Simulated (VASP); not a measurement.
# AlGa7As8 (F-43m) in VASP: phonons with PBEsol

Aim: the phonons of AlGa7As8 with PBEsol.

All numbers are computed with VASP 6.6.1; they aren't measurements. Logs are shortened: lines on timing, memory, paths and dates and some standing lists are left out, and cuts for length are marked.

### 1 The structure

It takes space group F-43m (No. 216, cubic). The conventional cell has a = 11.332 Å, b = 11.332 Å, c = 11.332 Å, α = 90.00°, β = 90.00°, γ = 90.00°. Around Al (site symmetry -43m) lie 4 As at 2.45 Å. Ga (site symmetry 2mm) has 4 As at 2.45 Å as nearest neighbours. Ga (site symmetry -43m) has 4 As at 2.45 Å as nearest neighbours. As (site symmetry 3m) has 3 Ga at 2.45 Å and 1 Al at 2.45 Å as nearest neighbours. Around As (site symmetry 3m) lie 4 Ga at 2.45 Å.

The cell was built by a generator and needn't be a form met in nature.

### 2 Phonons, PBEsol

POSCAR reads:

```
AlGa7As8
1.0
   -5.6659936921      5.6659936921     -0.0000000000
   -5.6659936921      0.0000000000      5.6659936921
    0.0000000000      5.6659936921      5.6659936921
  Al              Ga              As
     1     7     8
Direct
     1.0000000000000000    1.0000000000000000    1.0000000000000000
     0.5001429557117641    0.9998570442882359    0.9998570442882359
     0.9998570442882359    0.5001429557117641    0.9998570442882359
     0.9998570442882359    0.9998570442882359    0.5001429557117641
     0.5001429557117641    0.5001429557117641    0.9998570442882359
     0.5001429557117641    0.9998570442882359    0.5001429557117641
     0.9998570442882359    0.5001429557117641    0.5001429557117641
     0.5000000000000000    0.5000000000000000    0.5000000000000000
     0.8749713219648547    0.8749713219648547    0.3750860341054288
     0.3750033731576349    0.8749898805271022    0.3750033731576349
     0.8749898805271022    0.3750033731576349    0.3750033731576349
     0.8749713219648547    0.8749713219648547    0.8749713219648547
     0.3750033731576349    0.3750033731576349    0.3750033731576349
     0.3750860341054288    0.8749713219648547    0.8749713219648547
     0.8749713219648547    0.3750860341054288    0.8749713219648547
     0.3750033731576349    0.3750033731576349    0.8749898805271022
```

INCAR.step1 reads:

```
  ALGO = Normal
  EDIFF = 1E-8
  EDIFFG = -0.002
  ENCUT = 600
  GGA = PS
  IBRION = 2
  ISIF = 3
  ISMEAR = 0
  KPAR = 8
  LASPH = True
  LCHARG = False
  LREAL = False
  LWAVE = False
  NELM = 80
  NSW = 40
  PREC = Accurate
  SIGMA = 0.03
```

INCAR.step2 reads:

```
  ALGO = Normal
  EDIFF = 1E-8
  ENCUT = 600
  GGA = PS
  IBRION = 6
  ISIF = 2
  ISMEAR = 0
  KPAR = 8
  LASPH = True
  LCHARG = False
  LREAL = False
  LWAVE = False
  NELM = 80
  NFREE = 2
  NSW = 1
  POTIM = 0.015
  PREC = Accurate
  SIGMA = 0.03
```

KPOINTS reads:

```
k-points
0
Gamma
  4 4 4
```

Potentials or basis: VASP PAW PBE potentials, release 64 (Al, Ga_d, As).

The run is started by

```console
> cat potpaw_PBE.64/Al/POTCAR potpaw_PBE.64/Ga_d/POTCAR potpaw_PBE.64/As/POTCAR > POTCAR
> cp INCAR.step1 INCAR
> mpirun -np 8 vasp_std > vasp.out
> cp CONTCAR POSCAR
> cp INCAR.step2 INCAR
> mpirun -np 8 vasp_std > vasp.out
```

OUTCAR:

```text
EDIFF = 1E-8
   ENCUT = 600
   GGA = PS
   IBRION = 6
   ISIF = 2
   ISMEAR = 0
   LASPH = True
   LREAL = False
   NELM = 80
   NFREE = 2
   NSW = 1
   POTIM = 0.015
   PREC = Accurate

 ion  position               nearest neighbor table
   1  0.000  0.000  0.000-   9 2.45  12 2.45  14 2.45  15 2.45
   2  0.500  1.000  1.000-  12 2.45  14 2.45  10 2.45  16 2.45
   3  1.000  0.500  1.000-  12 2.45  15 2.45  11 2.45  16 2.45
   4  1.000  1.000  0.500-   9 2.45  12 2.45  11 2.45  10 2.45
   5  0.500  0.500  1.000-  14 2.45  15 2.45  16 2.45  13 2.45
   6  0.500  1.000  0.500-   9 2.45  14 2.45  10 2.45  13 2.45
[... 8 lines left out ...]
  15  0.875  0.375  0.875-   3 2.45   5 2.45   7 2.45   1 2.45
  16  0.375  0.375  0.875-   8 2.45   5 2.45   2 2.45   3 2.45

  LATTYP: Found a face centered cubic cell.
 ALAT       =    11.3298765834

  Lattice vectors:

 A1 = (  -5.6649382917,   5.6649382917,   0.0000000000)
 A2 = (  -5.6649382917,   0.0000000000,   5.6649382917)
 A3 = (   0.0000000000,   5.6649382917,   5.6649382917)

Analysis of symmetry for initial positions (statically):
=====================================================================
 Subroutine PRICEL returns:
 Original cell was already a primitive cell.

 Routine SETGRP: Setting up the symmetry group for a
 face centered cubic supercell.

 Subroutine GETGRP returns: Found 24 space group operations
 (whereof 24 operations were pure point group operations)
 out of a pool of 48 trial point group operations.

The static configuration has the point symmetry T_d .

Analysis of symmetry for dynamics (positions and initial velocities):
=====================================================================
 Subroutine PRICEL returns:
 Original cell was already a primitive cell.

 Routine SETGRP: Setting up the symmetry group for a
 face centered cubic supercell.

 Subroutine GETGRP returns: Found 24 space group operations
 (whereof 24 operations were pure point group operations)
 out of a pool of 48 trial point group operations.

The dynamic configuration has the point symmetry T_d .

 Subroutine INISYM returns: Found 24 space group operations
 (whereof 24 operations are pure point group operations),
 and found     1 'primitive' translations

----------------------------------------------------------------------------------------

                                     Primitive cell

  volume of cell :     363.5930

  direct lattice vectors                    reciprocal lattice vectors
    -5.664938292  5.664938292  0.000000000    -0.088262215  0.088262215 -0.088262215
    -5.664938292  0.000000000  5.664938292    -0.088262215 -0.088262215  0.088262215
     0.000000000  5.664938292  5.664938292     0.088262215  0.088262215  0.088262215

  length of vectors
     8.011432562  8.011432562  8.011432562     0.152874640  0.152874640  0.152874640

  position of ions in fractional coordinates (direct lattice)
     0.000000000  0.000000000  0.000000000
     0.500153710  0.999846290  0.999846290
     0.999846290  0.500153710  0.999846290
     0.999846290  0.999846290  0.500153710
     0.500153710  0.500153710  0.999846290
     0.500153710  0.999846290  0.500153710
[... 8 lines left out ...]
     0.874977453  0.375067642  0.874977453
     0.375002202  0.375002202  0.874993393

  ion indices of the primitive-cell ions
   primitive index   ion index
                 1           1
                 2           2
                 3           3
                 4           4
                 5           5
                 6           6
[... 8 lines left out ...]
                15          15
                16          16

----------------------------------------------------------------------------------------

 KPOINTS: k-points

Automatic generation of k-mesh.
 Grid dimensions read from file:
 generate k-points for:    4    4    4

 Generating k-lattice:

[... 41 lines left out ...]
   LASPH  =      T    aspherical Exc in radial PAW
   ENCUT  =  600.0 eV  44.10 Ry    6.64 a.u.  16.00 16.00 16.00*2*pi/ulx,y,z
   NELM   =     80;   NELMIN=  2; NELMDL=  0     # of ELM steps
   EDIFF  = 0.1E-07   stopping-criterion for ELM
   LREAL  =      F    real-space projection
   EDIFFG = 0.1E-06   stopping-criterion for IOM
   NSW    =    229    number of steps for IOM
   IBRION =      6    ionic relax: 0-MD 1-quasi-New 2-CG
   NFREE  =      2    steps in history (QN), initial steepest desc. (CG)
   ISIF   =      2    stress and relaxation
   ISYM   =      2    0-nonsym 1-usesym 2-fastsym
   POTIM  = 0.0150    time-step for ionic-motion
   TEBEG  =    0.0;   TEEND  =   0.0 temperature during run
   PSTRESS=    0.0 pullay stress
   NELECT =     134.0000    total number of electrons
   NUPDOWN=      -1.0000    fix difference up-down
   EMIN   =  10.00;   EMAX   =-10.00  energy-range for DOS
   EFERMI =   0.00;   METHOD = LEGACY
   ISMEAR =     0;   SIGMA  =   0.03  broadening in eV -4-tet -1-fermi 0-gaus
   EFERMI_NEDOS =   21; number of points for ismear=-14 and -15
   IALGO  =     38    algorithm
   IMIX   =      4    mixing-type and parameters
     AMIX     =   0.40;   BMIX     =  1.00
     AMIX_MAG =   1.60;   BMIX_MAG =  1.00
  volume/ion in A,a.u.               =      22.72       153.35
  Fermi-wavevector in a.u.,A,eV,Ry     =   1.173738  2.218044 18.744222  1.377661
  Thomas-Fermi vector in A             =   2.310146
   LORBIT       =      0    0 simple, 1 ext, 2 COOP (PROOUT), +10 PAW based schemes
   GGA     = PS    functional components
   LHFCALC =     F    Hartree Fock is set to
   AEXX    =    0.0000 exact exchange contribution
   IVDW    =     0    specifies the selected vdW correction
   LEPSILON=     F    determine dielectric tensor
   LRPA    =     F    only Hartree local field effects (RPA)
 finite differences with symmetry
 non-spin polarized calculation
 Gauss-broadening in eV      SIGMA  =   0.03
  energy-cutoff  :      600.00
  volume of cell :      363.59
 maximum number of plane-waves:     12180
   NGX = 33   NGY = 33   NGZ = 33

--------------------------------------- Ionic step        1  -------------------------------------------

 number of electron     134.0000072 magnetization

 Free energy of the ion-electron system (eV)
  ---------------------------------------------------
  ext. energy  EPLUGINS =         0.00000000
  ---------------------------------------------------
  free energy    TOTEN  =       -73.65045389 eV

  energy without entropy =      -73.65045389  energy(sigma->0) =      -73.65045389

------------------------ aborting loop because EDIFF is reached ----------------------------------------

  FORCE on cell =-STRESS in cart. coord.  units (eV):
  Direction    XX          YY          ZZ          XY          YZ          ZX
  --------------------------------------------------------------------------------------
  -------------------------------------------------------------------------------------
  Total        0.0267998      0.0267998      0.0267998      0.0000000      0.0000000      0.0000000
  in kB        0.1180939      0.1180939      0.1180939      0.0000000      0.0000000      0.0000000
  external PRESSURE =       0.1180939 kB  Pullay stress =       0.0000000 kB
[... 131 lines left out ...]
  FREE ENERGIE OF THE ION-ELECTRON SYSTEM (eV)
  ---------------------------------------------------
  free  energy   TOTEN  =       -73.6492881185 eV

  energy  without entropy=      -73.6492881185  energy(sigma->0) =      -73.64928812

[... ionic steps 4 to 10 ...]

--------------------------------------- Ionic step       11  -------------------------------------------

 number of electron     134.0000072 magnetization

------------------------ aborting loop because EDIFF is reached ----------------------------------------
[... 95 lines left out ...]
--------------------------------------- Ionic step       13  -------------------------------------------

 number of electron     134.0000072 magnetization

 Free energy of the ion-electron system (eV)
  ---------------------------------------------------
  ext. energy  EPLUGINS =         0.00000000
  ---------------------------------------------------
  free energy    TOTEN  =       -73.64926613 eV

  energy without entropy =      -73.64926613  energy(sigma->0) =      -73.64926613

 E-fermi :   3.9150     XC(G=0):  -9.6760

 val. band max:        3.7563398405   @ k =   0.0000   0.0000   0.0000
 cond. band min:       4.2915154225   @ k =   0.0000   0.0000   0.0000
 fundamental gap:      0.5351755820
 Fermi energy:         3.9150108679

 k-point     1 :       0.0000    0.0000    0.0000
  band No.  band energies     occupation
      1     -11.0649      2.00000
      2     -11.0644      2.00000
      3     -11.0631      2.00000
      4     -11.0444      2.00000
      5     -11.0222      2.00000
      6     -11.0199      2.00000
[... 1957 lines left out ...]
     78       7.2776      0.00000
     79       7.5174      0.00000
 [bands above 79 left out]

------------------------ aborting loop because EDIFF is reached ----------------------------------------

  FORCE on cell =-STRESS in cart. coord.  units (eV):
  Direction    XX          YY          ZZ          XY          YZ          ZX
  --------------------------------------------------------------------------------------
  -------------------------------------------------------------------------------------
  Total        0.0285292      0.0291998      0.0291998     -0.0006325      0.1057163      0.0006327
  in kB        0.1257142      0.1286694      0.1286694     -0.0027871      0.4658404      0.0027878
  external PRESSURE =       0.1276843 kB  Pullay stress =       0.0000000 kB
[... 31 lines left out ...]
  FREE ENERGIE OF THE ION-ELECTRON SYSTEM (eV)
  ---------------------------------------------------
  free  energy   TOTEN  =       -73.6492661334 eV

  energy  without entropy=      -73.6492661334  energy(sigma->0) =      -73.64926613

 INTERNAL STRAIN TENSORS FROM DISPLACED ATOMS
 ============================================

 INTERNAL STRAIN TENSOR FOR ION    1 for displacements in x,y,z  (eV/Angst):
          X           Y           Z          XY          YZ          ZX
  --------------------------------------------------------------------------------
  x     0.00000     0.00000     0.00000     0.00000     8.11148     0.00000
  y    -0.00000    -0.00000    -0.00000     0.00000     0.00000     8.11148
  z    -0.00000    -0.00000    -0.00000     8.11148     0.00000     0.00000
[... 8 lines left out ...]
 INTERNAL STRAIN TENSOR FOR ION   16 for displacements in x,y,z  (eV/Angst):
          X           Y           Z          XY          YZ          ZX
  --------------------------------------------------------------------------------
  x     0.09394    -0.07129    -0.07129    -0.04171    -7.03516    -0.04172
  y    -0.07129     0.09394    -0.07129    -0.04172    -0.04171    -7.03516
  z    -0.07129    -0.07129     0.09394    -7.03516    -0.04172    -0.04171

 Eigenvectors and eigenvalues of the dynamical matrix
   1 f  =   10.678740 THz    67.096502 2PiTHz  356.204421 cm-1    44.163700 meV
   2 f  =   10.678740 THz    67.096502 2PiTHz  356.204421 cm-1    44.163700 meV
   3 f  =   10.678740 THz    67.096502 2PiTHz  356.204421 cm-1    44.163700 meV
   4 f  =    7.802696 THz    49.025786 2PiTHz  260.269927 cm-1    32.269344 meV
   5 f  =    7.802696 THz    49.025786 2PiTHz  260.269927 cm-1    32.269344 meV
   6 f  =    7.802696 THz    49.025786 2PiTHz  260.269927 cm-1    32.269344 meV
[... 37 lines left out ...]
  44 f  =    1.723677 THz    10.830183 2PiTHz   57.495683 cm-1     7.128553 meV
  45 f  =    1.723677 THz    10.830183 2PiTHz   57.495683 cm-1     7.128553 meV
  46 f/i=    0.006946 THz     0.043640 2PiTHz    0.231679 cm-1     0.028724 meV
  47 f/i=    0.006946 THz     0.043640 2PiTHz    0.231679 cm-1     0.028724 meV
  48 f/i=    0.006946 THz     0.043640 2PiTHz    0.231679 cm-1     0.028724 meV

 ELASTIC MODULI CONTR FROM IONIC RELAXATION (kBar)
 Direction    XX          YY          ZZ          XY          YZ          ZX
 --------------------------------------------------------------------------------
 XX          -0.3305      0.1407      0.1407      0.0000      0.0000      0.0000
 YY           0.1407     -0.3305      0.1407      0.0000     -0.0000     -0.0000
 ZZ           0.1407      0.1407     -0.3305     -0.0000     -0.0000      0.0000
 XY           0.0000     -0.0000     -0.0000   -203.7147      0.0000      0.0000
 YZ          -0.0000      0.0000      0.0000      0.0000   -203.7147     -0.0000
 ZX           0.0000     -0.0000     -0.0000     -0.0000     -0.0000   -203.7147
 --------------------------------------------------------------------------------
```

Wall time 63 min (8 MPI ranks of AMD EPYC 7R43 (Zen 3), shared host); peak memory 1.6 GiB.

What came out:

| Quantity | Value |
| --- | --- |
| Relaxed volume | 22.72 Å³/atom |
| Relaxed cell | a = 8.011 Å, b = 8.011 Å, c = 8.011 Å, α = 60.00°, β = 60.00°, γ = 60.00° |
| Space group after relaxing (to 0.05 Å) | F-43m (No. 216) |
| Highest phonon frequency at Γ, LO-TO splitting left out | 356 cm⁻¹ |

Final structure:
```xyz
16
Lattice="-5.6649 5.6649 0.0000 -5.6649 0.0000 5.6649 0.0000 5.6649 5.6649" Properties=species:S:1:pos:R:3 pbc="T T T"
Al   -5.6649    0.0000    5.6649
Ga   -8.4974    8.4974   11.3281
Ga   -8.4974   11.3281    8.4974
Ga  -11.3281    8.4974    8.4974
Ga   -5.6667    8.4974    8.4974
Ga   -8.4974    5.6667    8.4974
Ga   -8.4974    8.4974    5.6667
Ga   -5.6649    5.6649    5.6649
As   -9.9134    7.0814    7.0814
As   -7.0811    4.2487    7.0811
As   -7.0811    7.0811    4.2487
As   -9.9134    9.9134    9.9134
As   -4.2487    4.2487    4.2487
As   -7.0814    7.0814    9.9134
As   -7.0814    9.9134    7.0814
As   -4.2487    7.0811    7.0811
```

Phonon frequencies in cm⁻¹ (negative: imaginary):
```csv
q point,frequencies
"(0.000, 0.000, 0.000)",0 0 0 57 57 57 59 59 61 61 61 73 73 73 80 80 80 202 204 204 204 214 214 216 231 231 231 231 238 238 238 246 246 246 249 249 249 254 254 254 254 254 260 260 260 356 356 356
```

Caveat: the PAW data sets were made with another functional, which shifts forces and pressure a little.
